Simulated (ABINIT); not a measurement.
# TiAs (F-43m) in ABINIT: convergence with k mesh

Aim: find how far k mesh must go before the results for TiAs settle, at PBE. This setting moves, with any that are tied to it; all else stays.

Program: ABINIT 10.8.3 (patched build). These are calculated values, not measurements. Logs are shortened: lines on timing, memory, paths and dates and some standing lists are left out, and cuts for length are marked. The log counts tension as positive stress, the text compression.

## (1) The crystal as given

Symmetry: F-43m, No. 216, cubic system. The conventional cell has a = 5.763 Å, b = 5.763 Å, c = 5.763 Å, α = 90.00°, β = 90.00°, γ = 90.00°. Ti (site symmetry -43m) has 4 As at 2.50 Å as nearest neighbours. As (site symmetry -43m) has 4 Ti at 2.50 Å as nearest neighbours.

The cell was built by a generator and needn't be a form met in nature.

## (2) With k mesh 2 × 2 × 2

Contents of run.abi:

```
# Pseudopotentials
pp_dirpath "./"
pseudos "Ti.upf, As.upf"

# Structure
acell 7.7009275739 7.7009275739 7.7009275739
rprim
     0.0000000000     0.7071067812     0.7071067812
     0.7071067812     0.0000000000     0.7071067812
     0.7071067812     0.7071067812     0.0000000000
ntypat 2
znucl 22 33
natom 2
typat 1 2
xred
     0.0000000000     0.0000000000     0.0000000000
     0.7500000000     0.7500000000     0.7500000000

# Plane-wave basis
ecut 42.0

# k points
kptopt 1
ngkpt 2 2 2
nshiftk 1
shiftk 0.0 0.0 0.0

# Exchange and correlation
ixc 11

# Bands and occupations
nband 18
occopt 7
tsmear 0.00183747

# SCF cycle
nstep 100
tolvrs 1.0e-10

# Output
iomode 3
prtwf 0
prtden 0
prteig 0
prtebands 0
```

Potentials or basis: PseudoDojo NC SR PBE v0.4.1 standard.

On the command line:

```sh
$ abinit run.abi > log 2>&1
```

It took 5.1 s on 1 thread of AMD EPYC 9R45 (Zen 5), shared host; peak memory 0.09 GiB.

The run converged. Its results:

- Free energy: -4501.6519 eV
- Pressure: 0.6 GPa
- Band gap on the k mesh: none (metal or under the smearing width)
- Valence electrons inside the program's atomic spheres: Ti 9.50; As 12.46

## (3) With k mesh 4 × 4 × 4

Edit run.abi of step 2 so:

```diff
@@ -23,3 +23,3 @@
 kptopt 1
-ngkpt 2 2 2
+ngkpt 4 4 4
 nshiftk 1
```

Potentials or basis: PseudoDojo NC SR PBE v0.4.1 standard.

On the command line:

```sh
$ abinit run.abi > log 2>&1
```

Run time: 15 s. Hardware: 1 thread of AMD EPYC 9R45 (Zen 5), shared host; peak memory 0.09 GiB.

The run converged. Its results:

```yaml
Free_energy: -4501.9199 eV
Pressure: 0.2 GPa
Band_gap_on_the_k_mesh: none (metal or under the smearing width)
Valence_electrons_inside_the_program's_atomic_spheres: Ti 9.50; As 12.45
```

## (4) With k mesh 5 × 5 × 5

Edit run.abi of step 3 so:

```diff
@@ -23,3 +23,3 @@
 kptopt 1
-ngkpt 4 4 4
+ngkpt 5 5 5
 nshiftk 1
```

On the command line:

```sh
$ abinit run.abi > log 2>&1
```

It took 21 s on 1 thread of AMD EPYC 9R45 (Zen 5), shared host; peak memory 0.1 GiB.

It converged, with:

```yaml
Free_energy: -4501.9357 eV
Pressure: 0.0 GPa
Band_gap_on_the_k_mesh: none (metal or under the smearing width)
Valence_electrons_inside_the_program's_atomic_spheres: Ti 9.49; As 12.45
```

## (5) With k mesh 6 × 6 × 6

Edit run.abi of step 4 so:

```diff
@@ -23,3 +23,3 @@
 kptopt 1
-ngkpt 5 5 5
+ngkpt 6 6 6
 nshiftk 1
```

On the command line:

```sh
$ abinit run.abi > log 2>&1
```

Run time: 29 s. Hardware: 1 thread of AMD EPYC 9R45 (Zen 5), shared host; peak memory 0.1 GiB.

It converged, with:

```yaml
Free_energy: -4501.9460 eV
Pressure: 0.0 GPa
Band_gap_on_the_k_mesh: none (metal or under the smearing width)
Valence_electrons_inside_the_program's_atomic_spheres: Ti 9.49; As 12.45
```

## (6) With k mesh 7 × 7 × 7

Edit run.abi of step 5 so:

```diff
@@ -23,3 +23,3 @@
 kptopt 1
-ngkpt 6 6 6
+ngkpt 7 7 7
 nshiftk 1
```

Potentials or basis: PseudoDojo NC SR PBE v0.4.1 standard.

On the command line:

```sh
$ abinit run.abi > log 2>&1
```

Run time: 36 s. Hardware: 1 thread of AMD EPYC 9R45 (Zen 5), shared host; peak memory 0.11 GiB.

The run converged. Its results:

```
Free energy                                           : -4501.9369 eV
Pressure                                              : 0.0 GPa
Band gap on the k mesh                                : none (metal or under the smearing width)
Valence electrons inside the program's atomic spheres : Ti 9.49; As 12.45
```

## (7) With k mesh 8 × 8 × 8

Edit run.abi of step 6 so:

```diff
@@ -23,3 +23,3 @@
 kptopt 1
-ngkpt 7 7 7
+ngkpt 8 8 8
 nshiftk 1
```

On the command line:

```sh
$ abinit run.abi > log 2>&1
```

It took 55 s on 1 thread of AMD EPYC 9R45 (Zen 5), shared host; peak memory 0.12 GiB.

The run converged. Its results:

* Free energy: -4501.9420 eV
* Pressure: 0.0 GPa
* Band gap on the k mesh: none (metal or under the smearing width)
* Valence electrons inside the program's atomic spheres: Ti 9.49; As 12.45

## (8) With k mesh 10 × 10 × 10

Edit run.abi of step 7 so:

```diff
@@ -23,3 +23,3 @@
 kptopt 1
-ngkpt 8 8 8
+ngkpt 10 10 10
 nshiftk 1
```

On the command line:

```sh
$ abinit run.abi > log 2>&1
```

Run time: 89 s. Hardware: 1 thread of AMD EPYC 9R45 (Zen 5), shared host; peak memory 0.14 GiB.

Results (log left out):

* Free energy: -4501.9444 eV
* Pressure: 0.0 GPa
* Band gap on the k mesh: none (metal or under the smearing width)
* Valence electrons inside the program's atomic spheres: Ti 9.49; As 12.45

## (9) With k mesh 12 × 12 × 12

Edit run.abi of step 8 so:

```diff
@@ -23,3 +23,3 @@
 kptopt 1
-ngkpt 10 10 10
+ngkpt 12 12 12
 nshiftk 1
```

Potentials or basis: PseudoDojo NC SR PBE v0.4.1 standard.

On the command line:

```sh
$ abinit run.abi > log 2>&1
```

run.abo:

```text
.Version 10.8.3 of ABINIT
 Symmetries : space group F-4 3 m (#216); Bravais cF (face-center cubic)
================================================================================
 Values of the parameters that define the memory need of the present run
     intxc =       0    ionmov =       0      iscf =       7    lmnmax =       6
     lnmax =       6     mgfft =      48  mpssoang =       3    mqgrid =    3001
     natom =       2  nloc_mem =       1    nspden =       1   nspinor =       1
    nsppol =       1      nsym =      24    n1xccc =    2501    ntypat =       2
    occopt =       7   xclevel =       2
       mpw =        4219          nfft =      110592          nkpt =          72
================================================================================
================================================================================

--------------------------------------------------------------------------------
------------- Echo of variables that govern the present computation ------------
--------------------------------------------------------------------------------
 -outvars: echo values of preprocessed input variables --------
            acell      7.7009275739E+00  7.7009275739E+00  7.7009275739E+00 Bohr
              amu      4.78800000E+01  7.49215900E+01
             ecut      4.20000000E+01 Hartree
                       outvar_i_n : Printing only first  50 k-points.
              ixc          11
                       outvar_i_n : Printing only first  50 k-points.
         kptrlatt       12    0    0      0   12    0      0    0   12
          kptrlen      9.24111309E+01
            natom           2
            nband          18
            ngfft          48      48      48
             nkpt          72
            nstep         100
             nsym          24
           ntypat           2
                       prtocc : prtvol=0, do not print more k-points.
           occopt           7
           prtden           0
        prtebands           0
           prteig           0
            prtwf           0
[... 148 lines left out ...]
 kpt#   1, nband= 18, wtk=  0.00058, kpt=  0.0000  0.0000  0.0000 (reduced coord)
  -1.92411   -1.09638   -1.09638   -1.09638   -1.09458   -1.09458   -1.05040   -1.05040
  -1.05040   -0.22812    0.10139    0.10139    0.10139    0.20816    0.20816    0.29820
   0.35972    0.35972
      occupation numbers for kpt#   1
   2.00000    2.00000    2.00000    2.00000    2.00000    2.00000    2.00000    2.00000
   2.00000    2.00000    2.00000    2.00000    2.00000    0.00000    0.00000    0.00000
   0.00000    0.00000
 prteigrs : prtvol=0 or 1, do not print more k-points.

--- !EnergyTerms
iteration_state     : {dtset: 1, }
comment             : Components of total free energy in Hartree
kinetic             :  9.96520844381477E+01
hartree             :  5.06911264528995E+01
xc                  : -3.24745851434257E+01
Ewald energy        : -9.09262412499924E+01
psp_core            :  3.64452060116267E+00
local_psp           : -1.44351100254447E+02
non_local_psp       : -5.16791011857940E+01
internal            : -1.65443296341450E+02
'-kT*entropy'       : -9.62151873298613E-05
total_energy        : -1.65443392556637E+02
total_energy_eV     : -4.50194405670411E+03
band_energy         : -2.07680007222710E+01
...

 Cartesian components of stress tensor (hartree/bohr^3)
  sigma(1 1)=  6.79841474E-07  sigma(3 2)=  0.00000000E+00
  sigma(2 2)=  6.79841474E-07  sigma(3 1)=  0.00000000E+00
  sigma(3 3)=  6.79841474E-07  sigma(2 1)=  0.00000000E+00

-Cartesian components of stress tensor (GPa)         [Pressure= -2.0002E-02 GPa]
- sigma(1 1)=  2.00016267E-02  sigma(3 2)=  0.00000000E+00
- sigma(2 2)=  2.00016267E-02  sigma(3 1)=  0.00000000E+00
- sigma(3 3)=  2.00016267E-02  sigma(2 1)=  0.00000000E+00

== END DATASET(S) ==============================================================
================================================================================

 -outvars: echo values of variables after computation  --------
            acell      7.7009275739E+00  7.7009275739E+00  7.7009275739E+00 Bohr
           etotal     -1.6544339256E+02
            fcart      1.2362067285E-29  1.2362067285E-29 -3.7086201856E-29
                      -1.2362067285E-29 -1.2362067285E-29  3.7086201856E-29
            rprim      0.0000000000E+00  7.0710678120E-01  7.0710678120E-01
                       7.0710678120E-01  0.0000000000E+00  7.0710678120E-01
                       7.0710678120E-01  7.0710678120E-01  0.0000000000E+00
           strten      6.7984147394E-07  6.7984147393E-07  6.7984147394E-07
                       0.0000000000E+00  0.0000000000E+00  0.0000000000E+00
           xangst      0.0000000000E+00  0.0000000000E+00  0.0000000000E+00
                       4.3223549971E+00  4.3223549971E+00  4.3223549971E+00
             xred      0.0000000000E+00  0.0000000000E+00  0.0000000000E+00
                       7.5000000000E-01  7.5000000000E-01  7.5000000000E-01
 Calculation completed.
```

Run time: 2 min. Hardware: 1 thread of AMD EPYC 9R45 (Zen 5), shared host; peak memory 0.17 GiB.

What came out:

| Quantity | Value |
| --- | --- |
| Free energy | -4501.9441 eV |
| Pressure | 0.0 GPa |
| Band gap on the k mesh | none (metal or under the smearing width) |
| Valence electrons inside the program's atomic spheres | Ti 9.49; As 12.45 |

## (10) Result

| k mesh | energy less the tightest run, at zero smearing (meV/atom) | pressure (GPa) | SCF cycles | CPU time (s) | peak memory (GiB) |
| --- | --- | --- | --- | --- | --- |
| 2 × 2 × 2 | 147.20 | 0.58 | 14 | 5 | 0.09 |
| 4 × 4 × 4 | 13.69 | 0.15 | 13 | 15 | 0.09 |
| 5 × 5 × 5 | 5.03 | -0.04 | 14 | 21 | 0.1 |
| 6 × 6 × 6 | -0.49 | 0.01 | 13 | 29 | 0.1 |
| 7 × 7 × 7 | 4.49 | 0.05 | 12 | 36 | 0.11 |
| 8 × 8 × 8 | 1.12 | 0.04 | 13 | 55 | 0.12 |
| 10 × 10 × 10 | -0.31 | -0.01 | 13 | 89 | 0.14 |
| 12 × 12 × 12 | 0.00 | -0.02 | 12 | 120 | 0.17 |

Against the tightest run, the energy stays within 1 meV/atom from 10 × 10 × 10 on; the pressure stays within 0.1 GPa from 5 × 5 × 5 on. Meshes of other sizes hit other points, so gaps and Fermi surfaces needn't settle smoothly. The tightest run that finished is the yardstick and may itself not be fully converged.
